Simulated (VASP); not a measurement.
# LuH2 (Fm-3m) in VASP: single point with PBE

Aim: the single point of LuH2 with PBE.

Everything below comes from runs of VASP 6.6.1. Logs are shortened: lines on timing, memory, paths and dates and some standing lists are left out, and cuts for length are marked.

**1. The crystal as given**

It takes space group Fm-3m (No. 225, cubic). The conventional cell has a = 5.033 Å, b = 5.033 Å, c = 5.033 Å, α = 90.00°, β = 90.00°, γ = 90.00°. Lu (site symmetry m-3m) is surrounded by 8 H at 2.18 Å. H (site symmetry -43m) has 4 Lu at 2.18 Å as nearest neighbours.

The cell was built by a generator and isn't the measured one.

**2. Single point, PBE**

INCAR reads:

```
ALGO     = Fast           # electronic algorithm
EDIFF    = 1E-6           # SCF threshold, eV
ENCUT    = 520            # plane-wave cutoff, eV
GGA      = PE             # functional
ISIF     = 2              # what is computed and relaxed
ISMEAR   = 0              # smearing method
LASPH    = T              # aspherical terms in the spheres
LCHARG   = F              # write CHGCAR
LREAL    = F              # projectors in reciprocal space
LWAVE    = F              # write WAVECAR
NBANDS   = 20             # bands
NELM     = 100            # most SCF steps
PREC     = Accurate       # precision mode
SIGMA    = 0.05           # smearing width, eV
```

KPOINTS reads:

```
k-points
0
Gamma
  8 8 8
```

POSCAR reads:

```
LuH2
1.0
    0.0000000000      2.5165015071      2.5165015071
    2.5165015071      0.0000000000      2.5165015071
    2.5165015071      2.5165015071      0.0000000000
Lu H
1 2
Direct
    0.0000000000      0.0000000000      0.0000000000
    0.2500000000      0.2500000000      0.2500000000
    0.7500000000      0.7500000000      0.7500000000
```

Potentials or basis: VASP PAW PBE potentials, release 64 (Lu, H).

On the command line:

```sh
cat potpaw_PBE.64/Lu/POTCAR potpaw_PBE.64/H/POTCAR > POTCAR
mpirun -np 1 vasp_std > vasp.out
```

OUTCAR:

```text
EDIFF = 1E-6
   ENCUT = 520
   GGA = PE
   ISIF = 2
   ISMEAR = 0
   LASPH = T
   LREAL = F
   NELM = 100
   PREC = Accurate

 ion  position               nearest neighbor table
   1  0.000  0.000  0.000-   3 2.18   3 2.18   3 2.18   2 2.18   3 2.18   2 2.18   2 2.18   2 2.18

   2  0.250  0.250  0.250-   1 2.18   1 2.18   1 2.18   1 2.18
   3  0.750  0.750  0.750-   1 2.18   1 2.18   1 2.18   1 2.18

  LATTYP: Found a face centered cubic cell.
 ALAT       =     5.0330030142

  Lattice vectors:

 A1 = (   0.0000000000,   2.5165015071,   2.5165015071)
 A2 = (   2.5165015071,   0.0000000000,   2.5165015071)
 A3 = (   2.5165015071,   2.5165015071,   0.0000000000)

Analysis of symmetry for initial positions (statically):
=====================================================================
 Subroutine PRICEL returns:
 Original cell was already a primitive cell.

 Routine SETGRP: Setting up the symmetry group for a
 face centered cubic supercell.

 Subroutine GETGRP returns: Found 48 space group operations
 (whereof 48 operations were pure point group operations)
 out of a pool of 48 trial point group operations.

The static configuration has the point symmetry O_h .

Analysis of symmetry for dynamics (positions and initial velocities):
=====================================================================
 Subroutine PRICEL returns:
 Original cell was already a primitive cell.

 Routine SETGRP: Setting up the symmetry group for a
 face centered cubic supercell.

 Subroutine GETGRP returns: Found 48 space group operations
 (whereof 48 operations were pure point group operations)
 out of a pool of 48 trial point group operations.

The dynamic configuration has the point symmetry O_h .

 Subroutine INISYM returns: Found 48 space group operations
 (whereof 48 operations are pure point group operations),
 and found     1 'primitive' translations

----------------------------------------------------------------------------------------

                                     Primitive cell

  volume of cell :      31.8729

  direct lattice vectors                    reciprocal lattice vectors
[... 83 lines left out ...]
   ISPIN  =      1    spin polarized calculation?
   LNONCOLLINEAR =      F non collinear calculations
   LSORBIT =      F    spin-orbit coupling
   LASPH  =      T    aspherical Exc in radial PAW
   ENCUT  =  520.0 eV  38.22 Ry    6.18 a.u.   6.62  6.62  6.62*2*pi/ulx,y,z
   NELM   =    100;   NELMIN=  2; NELMDL= -5     # of ELM steps
   EDIFF  = 0.1E-05   stopping-criterion for ELM
   LREAL  =      F    real-space projection
   EDIFFG = 0.1E-04   stopping-criterion for IOM
   NSW    =      0    number of steps for IOM
   IBRION =     -1    ionic relax: 0-MD 1-quasi-New 2-CG
   NFREE  =      0    steps in history (QN), initial steepest desc. (CG)
   ISIF   =      2    stress and relaxation
   ISYM   =      2    0-nonsym 1-usesym 2-fastsym
   POTIM  = 0.5000    time-step for ionic-motion
   TEBEG  =    0.0;   TEEND  =   0.0 temperature during run
   PSTRESS=    0.0 pullay stress
   NELECT =      27.0000    total number of electrons
   NUPDOWN=      -1.0000    fix difference up-down
   EMIN   =  10.00;   EMAX   =-10.00  energy-range for DOS
   EFERMI =   0.00;   METHOD = LEGACY
   ISMEAR =     0;   SIGMA  =   0.05  broadening in eV -4-tet -1-fermi 0-gaus
   EFERMI_NEDOS =   21; number of points for ismear=-14 and -15
   IALGO  =     68    algorithm
   IMIX   =      4    mixing-type and parameters
     AMIX     =   0.40;   BMIX     =  1.00
     AMIX_MAG =   1.60;   BMIX_MAG =  1.00
  volume/ion in A,a.u.               =      10.62        71.70
  Fermi-wavevector in a.u.,A,eV,Ry     =   1.549015  2.927213 32.646455  2.399447
  Thomas-Fermi vector in A             =   2.653882
   LORBIT       =      0    0 simple, 1 ext, 2 COOP (PROOUT), +10 PAW based schemes
   GGA     = PE    functional components
   LHFCALC =     F    Hartree Fock is set to
   AEXX    =    0.0000 exact exchange contribution
   IVDW    =     0    specifies the selected vdW correction
   LEPSILON=     F    determine dielectric tensor
   LRPA    =     F    only Hartree local field effects (RPA)
 non-spin polarized calculation
 RMM-DIIS sequential band-by-band and
 Gauss-broadening in eV      SIGMA  =   0.05
  energy-cutoff  :      520.00
  volume of cell :       31.87
 maximum number of plane-waves:       881
 NGX is ok and might be reduce to    28
   NGX = 13   NGY = 13   NGZ = 13

 number of electron      27.0000002 magnetization

 Free energy of the ion-electron system (eV)
  ---------------------------------------------------
  ext. energy  EPLUGINS =         0.00000000
  ---------------------------------------------------
  free energy    TOTEN  =       -13.24462632 eV

  energy without entropy =      -13.24140169  energy(sigma->0) =      -13.24301401

 E-fermi :   2.7559     XC(G=0): -11.0377

 val. band max:        2.7462848261   @ k =   0.3750   0.2500   0.0000
 cond. band min:       2.7834589908   @ k =   0.5000   0.2500   0.1250
 fundamental gap:      0.0371741647
 Fermi energy:         2.7558564076

 k-point     1 :       0.0000    0.0000    0.0000
  band No.  band energies     occupation
      1     -53.5057      2.00000
      2     -24.0207      2.00000
      3     -24.0207      2.00000
      4     -24.0207      2.00000
      5      -6.6262      2.00000
      6      -2.5755      2.00000
[... 541 lines left out ...]
     19      10.8626      0.00000
     20      12.0791      0.00000

 [... further k-points ...]

------------------------ aborting loop because EDIFF is reached ----------------------------------------

  FORCE on cell =-STRESS in cart. coord.  units (eV):
  Direction    XX          YY          ZZ          XY          YZ          ZX
  --------------------------------------------------------------------------------------
  -------------------------------------------------------------------------------------
  Total       -0.0696837     -0.0696837     -0.0696837     -0.0000000      0.0000000     -0.0000000
  in kB       -3.5028369     -3.5028369     -3.5028369     -0.0000000      0.0000000     -0.0000000
  external PRESSURE =      -3.5028369 kB  Pullay stress =       0.0000000 kB

 VOLUME and BASIS-vectors are now :
 -----------------------------------------------------------------------------
  energy-cutoff  :      520.00
  volume of cell :       31.87
      direct lattice vectors                 reciprocal lattice vectors
     0.000000000  2.516501507  2.516501507    -0.198688536  0.198688536  0.198688536
     2.516501507  0.000000000  2.516501507     0.198688536 -0.198688536  0.198688536
     2.516501507  2.516501507  0.000000000     0.198688536  0.198688536 -0.198688536

 POSITION                                       TOTAL-FORCE (eV/Angst)
 -----------------------------------------------------------------------------------
      0.00000      0.00000      0.00000         0.000000      0.000000      0.000000
      1.25825      1.25825      1.25825         0.000000      0.000000     -0.000000
      3.77475      3.77475      3.77475        -0.000000     -0.000000      0.000000
 -----------------------------------------------------------------------------------
    total drift:                               -0.000000     -0.000000      0.000000

  FREE ENERGIE OF THE ION-ELECTRON SYSTEM (eV)
  ---------------------------------------------------
  free  energy   TOTEN  =       -13.2446263206 eV

  energy  without entropy=      -13.2414016902  energy(sigma->0) =      -13.24301401
```

OSZICAR:

```text
N       E                     dE             d eps       ncg     rms          rms(c)
DAV:   1     0.960584807337E+02    0.96058E+02   -0.10985E+04  1500   0.439E+03
DAV:   2    -0.608703923448E+01   -0.10215E+03   -0.98969E+02  1272   0.421E+02
DAV:   3    -0.138049085710E+02   -0.77179E+01   -0.76531E+01  1324   0.788E+01
[... 12 lines left out ...]
RMM:  16    -0.132446199580E+02   -0.71931E-05   -0.50523E-05  1520   0.271E-02    0.111E-02
RMM:  17    -0.132446236746E+02   -0.37166E-05   -0.27055E-05  1176   0.150E-02    0.132E-02
RMM:  18    -0.132446244317E+02   -0.75707E-06   -0.19467E-05  1116   0.124E-02    0.512E-03
RMM:  19    -0.132446253998E+02   -0.96817E-06   -0.12345E-05   986   0.919E-03    0.147E-03
RMM:  20    -0.132446263206E+02   -0.92076E-06   -0.78513E-06   881   0.604E-03
   1 F= -.13244626E+02 E0= -.13243014E+02  d E =-.322463E-02
```

It took 51 s on 1 thread of AMD EPYC 7R43 (Zen 3), shared host; peak memory 0.14 GiB.

What came out:

```
Free energy            : -13.2446 eV
Pressure               : -0.4 GPa
Band gap on the k mesh : none (metal or under the smearing width)
```

Spin-orbit coupling is left out, which matters for the levels of Lu.
